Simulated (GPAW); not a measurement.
Crystal: Au.

```
Au
1.0
     2.74841    0.00000    0.00000
     0.00000    2.74841    0.00000
     0.00000    0.00000    2.74841
Au
1
Direct
  0.50000 0.50000 0.50000
```

The cell was built by a generator and needn't be a form met in nature.

```yaml
Program: GPAW 26.7.0
Task: relaxation of cell and atoms
Functional: PBEsol
Potentials_or_basis: PAW data sets generated in the run's folder for this functional
Cutoff: 600 eV
Basis: pw
k_mesh: 10 × 10 × 10
Occupations: fermi-dirac, width 0.05 eV
Spin: no spin polarisation
```

At the start: pressure -4.4 GPa; volume 20.76 Å³/atom.

**Question.** How do energy, volume and symmetry change on relaxing?

**Answer.** Over 3 steps the energy falls by 11.0 meV/atom and the volume is 19.94 Å³/atom (-4.0 %); space group Pm-3m (No. 221, to 0.05 Å).

Step by step:
```csv
step,energy change (eV),largest force (eV/Å),pressure (GPa),volume (Å³)
1,0.0000,0.0000,-4.39,20.76
2,-0.0094,0.0000,-1.80,20.26
3,-0.0110,0.0000,0.09,19.94
```

Final structure:
```
CELL_PARAMETERS angstrom
2.71148 0.00000 0.00000
0.00000 2.71148 0.00000
0.00000 0.00000 2.71148
ATOMIC_POSITIONS crystal
Au 0.50000 0.50000 0.50000
```

Caveat: with this Au data set, volumes or pressures lay over 1.5 % or 2 GPa off other programs in two to four cells of ten; the real-space grid changes only in steps as the cell moves.

Cost: the PBEsol cell relaxation behind this took 24 s of wall time on one thread of Arm Neoverse V1. The host was shared with other jobs, which can slow a run.
